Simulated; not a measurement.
AgBr, settings compared

Launch command:

```bash
dft run input.yaml --threads 1 --pin off --max-ram 2560MiB --backend cpu --events-out ev --progress --plain --runs-dir out
```

The input file (plane waves):

```yaml
crystal:
  lattice:
    - [0.0, 2.847029, 2.847029]
    - [2.847029, 0.0, 2.847029]
    - [2.847029, 2.847029, 0.0]
  atoms:
    - { symbol: Ag, position: [0.0, 0.0, 0.0] }
    - { symbol: Br, position: [0.5, 0.5, 0.5] }
  symmetry: { tolerance: 0.0003 }
kpoints:
  mp_grid: { grid: [6, 6, 6], shift: [0, 0, 0] }
magnetization:
  spin_polarized: false
scf:
  occupations: { method: fermi_dirac, width: 0.0583 }
hamiltonian:
  pseudopotentials: { kind: paw }
  xc: pbe
basis:
  ecutwfc: 420
output:
  forces: true
  stress: true
  eigenvalues: true
```

Origin of the cell: a known structure type with other elements, at an estimated volume, so it need not be a known compound.

Output of this run (shortened):

```
SCF iter   1: F=—  HF=-10374.324794 eV  Δρ=4.05e-4  dr2=3.88e-5
SCF iter   2: F=—  HF=-10374.326468 eV  Δρ=2.37e-4  dr2=1.23e-5
SCF iter   3: F=—  HF=-10374.326498 eV  Δρ=1.88e-4  dr2=1.44e-5
SCF iter   4: F=—  HF=-10374.326494 eV  Δρ=4.23e-5  dr2=3.87e-7
SCF iter   5: F=—  HF=-10374.326496 eV  Δρ=1.69e-5  dr2=1.10e-7
SCF iter   6: F=-10374.326496 eV  HF=-10374.326496 eV  Δρ=3.20e-6  dr2=3.69e-9
SCF 1 converged in 6 iterations: F = -10374.326496 eV  dr2 = 3.69e-9
SCF converged after 6 iterations
Free energy (F): -10374.326496 eV
Harris-Foulkes:  -10374.326496 eV  (|F-HF|=1.93e-9)
Internal energy: -10374.326404 eV  (E = F + TS)
E sigma→0 (E₀):  -10374.326450 eV
Entropy (-TS):   -0.000092 eV (-0.046 meV/atom)
Fermi energy:    9.035816 eV
--- Per-component energies (eV) ---
  E_band       = -353.458013
  E_kinetic    = 662.206472
  E_local      = -3289.324229  (includes V_loc(G=0)·N_el)
  E_nonlocal   = 153.887999
  E_hartree    = 1442.179077
  E_xc         = -447.833448
  E_vxc        = -336.461739  (∫ρ·V_xc dr)
  E_paw        = -6152.023993  (= ΣΔE_a)
  E_vpaw       = -428.128759  (= ΣTr[D̂ρ^β])
  E_aug_tail   = 0.000326  (compensation charges beyond the density's cutoff)
  E_ewald      = -2743.418607
  E_smearing   = -0.000092  (= −TS)
  Σ components = -10374.326496   (vs F -10374.326496, Δ=0.00e0)
--- Forces (eV/Å), atoms counted from 1 ---
  atom   1  Ag    -0.000000     0.000000    -0.000000
  atom   2  Br     0.000000     0.000000     0.000000
  max |Σ_I F_I| component: 0.0 eV/Å
--- Stress (GPa, compression-positive) ---
        3.655764       0.000000      -0.000000
        0.000000       3.655764      -0.000000
       -0.000000      -0.000000       3.655764
  P = ⅓ Tr σ = 3.6558 GPa (36.558 kbar)
```

The same input was run again with these changes:

1. `basis.ecutwfc` 420 → "350 eV"; `scf.n_extra_bands` default → 32
2. `hamiltonian.hubbard` default → { sites: [{ species: Ag, l: d, u_eff: 3.0 }], double_counting: fll }
3. `scf.eigensolver.kind` default → davidson; `basis.precision` default → f64; `hamiltonian.hubbard` default → { sites: [{ species: Ag, l: d, u_eff: 3.0 }], double_counting: amf }; `kpoints.mp_grid.grid` [6, 6, 6] → [2, 2, 2]
4. `scf.occupations` { method: fermi_dirac, width: 0.0583 } → { method: methfessel_paxton, width: 5.0 }; `scf.max_iter` default → 50

```tsv
run	end	SCF iterations	P (GPa)	max force component (eV/Å)	moment (μB)	ΔE(σ→0) (meV/atom)
base	converged	6	3.66	0.000	–	0
1	converged	6	3.66	0.000	–	2.27
2	converged	7	4.20	0.000	–	–
3	converged	7	10.96	0.000	–	–
4	converged	6	0.99	0.000	–	752.91
```

Energies are compared only where functional, datasets, charge and starting cell are the same.

Not properties of the system: run 3 (too coarse or loose: `kpoints.mp_grid.grid` = [2, 2, 2]), run 4 (a smearing of electronvolts).

Run 1: the cutoff lies below the datasets' advice.
Run 3: the k mesh is coarse if the cell is a metal.
Run 4: the k mesh is coarse if the cell is a metal; wide smearing.

Time of the base run: 1.8 s on 1 thread of Arm Neoverse N1, with other jobs on the host, peak memory 0.34 GiB, from the program's own first density.
